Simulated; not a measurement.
Input, command and steps of a relaxation.

```yaml
crystal:
  lattice:
    - [0.0, 3.8542497468, 3.8542497468]
    - [3.8542497468, 0.0, 3.8542497468]
    - [3.8542497468, 3.8542497468, 0.0]
  atoms:
    - { symbol: Tl, position: [0.5, 0.5, 0.5] }
    - { symbol: Tl, position: [0.25, 0.25, 0.25] }
    - { symbol: Tl, position: [0.75, 0.75, 0.75] }
    - { symbol: Ru, position: [0.0, 0.0, 0.0] }
basis:
  ecutwfc: 420
kpoints:
  mp_grid: { grid: [4, 4, 4] }
hamiltonian:
  xc: pbe
scf:
  occupations: { method: gaussian, width: 0.1 }
  lower_state_search: "off"
output:
  forces: true
  stress: true
  eigenvalues: true
relax:
  adjacent_minimum: "off"
  f_tol: 0.04
  max_steps: 70
  cell: { stress_tol: 0.4 }
```

```bash
dft run input.yaml --threads 1 --pin off --max-ram 2560MiB --backend cpu --events-out ev --progress --plain --runs-dir out
```

These are results of DFT PBE, scalar-relativistic, plane waves, PAW, not measurements.

Of 5 frames 5 are shown, positions in Å and forces in eV/Å; the SCF threshold varies from step to step. Steps run on the plane waves of an earlier cell, with a Pulay correction in the pressure. The basis is chosen afresh for the last frame, the zero of the energies, and at times for earlier ones too; energy and pressure step there, also at an unchanged geometry.

```xyz
4
Lattice="0.0000 3.8542 3.8542 3.8542 0.0000 3.8542 3.8542 3.8542 0.0000" Properties=species:S:1:pos:R:3:forces:R:3 pbc="T T T" step=1 free_energy_over_end_meV_per_atom=103.84 pressure_GPa=-5.93
Tl    3.8542    3.8542    3.8542    0.0000    0.0000    0.0000
Tl    1.9271    1.9271    1.9271    0.0000    0.0000    0.0000
Tl    5.7814    5.7814    5.7814    0.0000    0.0000    0.0000
Ru    0.0000    0.0000    0.0000    0.0000    0.0000    0.0000
4
Lattice="0.0000 3.6664 3.6664 3.6664 0.0000 3.6664 3.6664 3.6664 0.0000" Properties=species:S:1:pos:R:3:forces:R:3 pbc="T T T" step=2 free_energy_over_end_meV_per_atom=1.98 pressure_GPa=-1.37
Tl    3.6664    3.6664    3.6664    0.0000    0.0000    0.0000
Tl    1.8332    1.8332    1.8332    0.0000    0.0000    0.0000
Tl    5.4995    5.4995    5.4995    0.0000    0.0000    0.0000
Ru    0.0000    0.0000    0.0000    0.0000    0.0000    0.0000
4
Lattice="0.0000 3.6167 3.6167 3.6167 0.0000 3.6167 3.6167 3.6167 0.0000" Properties=species:S:1:pos:R:3:forces:R:3 pbc="T T T" step=3 free_energy_over_end_meV_per_atom=-0.68 pressure_GPa=0.69
Tl    3.6167    3.6167    3.6167    0.0000    0.0000    0.0000
Tl    1.8083    1.8083    1.8083    0.0000    0.0000    0.0000
Tl    5.4250    5.4250    5.4250    0.0000    0.0000    0.0000
Ru    0.0000    0.0000    0.0000    0.0000    0.0000    0.0000
4
Lattice="0.0000 3.6323 3.6323 3.6323 0.0000 3.6323 3.6323 3.6323 0.0000" Properties=species:S:1:pos:R:3:forces:R:3 pbc="T T T" step=4 free_energy_over_end_meV_per_atom=-1.23 pressure_GPa=-0.01
Tl    3.6323    3.6323    3.6323    0.0000    0.0000    0.0000
Tl    1.8161    1.8161    1.8161    0.0000    0.0000    0.0000
Tl    5.4484    5.4484    5.4484    0.0000    0.0000    0.0000
Ru    0.0000    0.0000    0.0000    0.0000    0.0000    0.0000
4
Lattice="0.0000 3.6323 3.6323 3.6323 0.0000 3.6323 3.6323 3.6323 0.0000" Properties=species:S:1:pos:R:3:forces:R:3 pbc="T T T" step=5 free_energy_over_end_meV_per_atom=0.00 pressure_GPa=-0.03
Tl    3.6323    3.6323    3.6323    0.0000    0.0000    0.0000
Tl    1.8161    1.8161    1.8161    0.0000    0.0000    0.0000
Tl    5.4484    5.4484    5.4484    0.0000    0.0000    0.0000
Ru    0.0000    0.0000    0.0000    0.0000    0.0000    0.0000
```

The start puts this composition into another compound's structure type, which needn't suit it. At the end the space group is Fm-3m (tolerance 0.05 Å).

The run took 10 s on 1 thread of Arm Neoverse V1, with other jobs on the host, peak memory 0.36 GiB.

The k mesh is coarse. Spin–orbit coupling is left out, which can shift energies with elements as heavy as these.